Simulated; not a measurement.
Runs of the program on TiAs. It takes space group P4/mmm (No. 123, tetragonal). Conventional cell: a = 3.586 Å, b = 3.586 Å, c = 2.809 Å, α = 90.00°, β = 90.00°, γ = 90.00°. Around Ti (site symmetry 4/mmm) lie 4 As at 2.54 Å and 2 Ti at 2.81 Å. As (site symmetry 4/mmm) has 4 Ti at 2.54 Å and 2 As at 2.81 Å as nearest neighbours. The cell was built by a generator and needn't be a form met in nature.

```csv
level,U,hubbard projectors,double counting,gap on the mesh (eV),pressure (GPa),relaxed volume (Å³/atom)
LDA+U,Ti d U = 1 eV,ortho-atomic (the default),fll (the default),none,0.0,17.93
LDA,-,-,-,none,0.0,17.73
LDA+U,Ti d U = 5 eV,ortho-atomic (the default),fll (the default),none,0.0,(b)
LDA+U,Ti d U = 6 eV,ortho-atomic (the default),fll (the default),none,0.0,(a)
LDA+U,Ti d U = 4 eV,ortho-atomic (the default),fll (the default),none,0.0,19.00
```

Alike in all rows: task relaxation of cell and atoms; potentials or basis built-in PAW; no spin polarisation; cell relaxed; k mesh 8 × 8 × 9; cutoff (eV) 420; smearing fermi-dirac 0.05 eV.

Task: Estimate the missing entries.

Result: (a) 21.09; (b) 20.21.

Caveats: the plane-wave basis is chosen anew once the cell has moved, so the energies of steps on either side of that aren't comparable; the PAW data sets come from PBE, with cores solved anew for the run's functional, which leaves a small shift of forces and pressure; U without spin polarisation on a metal has little footing (some runs); the U is typed as a test and isn't derived for this compound (some runs); the volume moved by over 15 % (some runs).

A k mesh can miss the band edges, and the runs leave out spin-orbit coupling on As.

A gap of «none» marks a metal or a gap under the smearing width.

Wall-clock times with 2 atoms in the input: LDA cell relaxation, 12 s; LDA+U cell relaxation (4 runs), 20 to 34 s each. They ran on 2 threads of Intel Xeon Platinum 8259CL (Skylake/Cascade Lake). Launch command: `dft run input.yaml --threads 2 --pin off --max-ram 5632MiB --backend cpu --events-out ev --progress --plain --runs-dir out`. The times give a sense of scale, and aren't a controlled comparison. The hosts were shared, so the times are rough. The program was a development build.
